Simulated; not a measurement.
Elements on the sites of an ideal fcc lattice, at a guessed lattice constant:

```xyz
12
Lattice="-3.7109 -3.7109 0.0000 0.0000 3.7109 3.7109 -3.7109 3.7109 -3.7109" Properties=species:S:1:pos:R:3 pbc="T T T"
Co   -5.5663    0.0000   -1.8554
Co    0.0000    1.8554    1.8554
Co   -5.5663    1.8555    0.0000
Ni   -1.8554   -1.8554    0.0000
Ni   -3.7109    3.7109    0.0000
Ni   -3.7109    1.8554    1.8554
Rh    0.0000    0.0000    0.0000
Rh   -1.8554    1.8554    0.0000
Rh   -1.8554    0.0000    1.8554
Pd   -3.7109    1.8555   -1.8554
Pd   -3.7109    0.0000    0.0000
Pd   -1.8554    3.7108    1.8554
```

Cell and atoms were relaxed without symmetry on coarser meshes and computed once more. Theory: DFT PBE, scalar-relativistic, plane waves, PAW.

Plane waves to 420 eV, a k mesh through Γ of 7×7×5 on the computed 12-atom cell and Gaussian smearing (0.10 eV); collinear spin from starting moments 2.19 2.21 2.18 0.85 0.92 0.89 0.76 0.59 0.8 0.36 0.3 0.27 μB.

The relaxation ran on 3×3×2 (shifted) k points with a smearing of 0.1 eV, from sites shaken by 0.02 Å.

Problem. What does the relaxation give?

Solution. A volume of 13.04 Å³/atom and no gap on the mesh. It lies 0.08 eV/atom above the elements' standard states (static lattices, no corrections for gases). The atoms leave their sites by 0.07 Å (root mean square) and 0.15 Å at most, and the cell stretches by up to 0.9 % at fixed volume. One magnetic start was tried.

```
CELL_PARAMETERS angstrom
-3.76889 -3.71305 -0.00022
0.00375 3.70953 3.74637
-3.74934 3.69327 -3.73387
ATOMIC_POSITIONS crystal
Co 0.83087 0.16458 0.67328
Co 0.99780 0.50260 0.97631
Co 0.83226 0.66329 0.67200
Ni 0.50006 0.00029 0.99273
Ni 0.33989 0.66925 0.66987
Ni 0.66770 0.82841 0.34377
Rh 0.98673 0.00268 0.00077
Rh 0.16559 0.32967 0.33877
Rh 0.49753 0.51362 0.99864
Pd 0.33436 0.16345 0.67273
Pd 0.67109 0.32920 0.32877
Pd 0.16852 0.82504 0.33009
```

Cost: 2 runs of about 44 core-minutes in all (earlier runs that led there not counted), on Intel Xeon Platinum 8488C (Sapphire Rapids) (shared hosts).